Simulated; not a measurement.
# ¹⁷O NMR of the central transition in LiNbO3 under strain

Cell: a COD entry, relaxed with PBE at fixed cell and then changed (z compressed by 3 %, ions relaxed).

```
CELL_PARAMETERS angstrom
2.60600 1.50457 4.64177
-2.60600 1.50457 4.64177
0.00000 -3.00915 4.64177
ATOMIC_POSITIONS crystal
Li 0.35722 0.35722 0.35722
Li 0.64278 0.64278 0.64278
Nb 0.14312 0.14312 0.14312
Nb 0.85688 0.85688 0.85688
O 0.56244 0.95615 0.21917
O 0.21917 0.56244 0.95615
O 0.95615 0.21917 0.56244
O 0.43756 0.04385 0.78083
O 0.78083 0.43756 0.04385
O 0.04385 0.78083 0.43756
```

Sites (sets of like atoms) are named by element and the number of their first atom in this list.

The numbers come from a DFT calculation (PBE, plane waves and PAW, scalar-relativistic, 420 eV cutoff, Γ-centred 7×7×7 k-points, Fermi–Dirac smearing 0.02 eV).

¹⁷O has I = 5/2 and Q = -25.58 mb (Pyykkö 2018); at 18.8 T its Larmor frequency is ν₀ = 108.6 MHz. Only the quadrupole interaction is simulated: positions count from each site's isotropic chemical shift, and J coupling is left out, as are shift anisotropy and dipolar coupling, which fast spinning averages.

Problem. Give C_Q, η, the quadrupolar product P_Q = |C_Q|(1 + η²/3)^½, the second-order isotropic shift and the breadth of the pattern (fast magic-angle spinning) for each O site.

Solution. 

| site | first shell | C_Q (MHz) | η | P_Q (MHz) | δ_QIS (ppm) | breadth (kHz) |
| --- | --- | --- | --- | --- | --- | --- |
| O | 2 Nb at 1.89–2.14 Å, 2 Li at 2.12–2.22 Å | -1.12 | 0.80 | 1.23 | -0.771 | 0.190 |

δ_QIS = −(ν_Q²/30ν₀²)[I(I+1) − 3/4](1 + η²/3) × 10⁶ ppm with ν_Q = 3|C_Q|/[2I(2I−1)]; it falls as 1/B₀² in ppm, and the breadth as 1/B₀ in kHz.

Without spin–orbit coupling (the program notes it for Nb) the gradients can shift by some per cent, and by up to a factor of two, as the program warns.

The relaxation (4 steps) took 12 s of wall time (43 s of CPU time) and 0.65 GiB at its peak, on 4 threads of Intel Xeon Platinum 8488C (Sapphire Rapids) (x86_64; 16 cores open to the job, memory cap 8.0 GiB, no GPU), a shared host with a load of 0.3 a core.
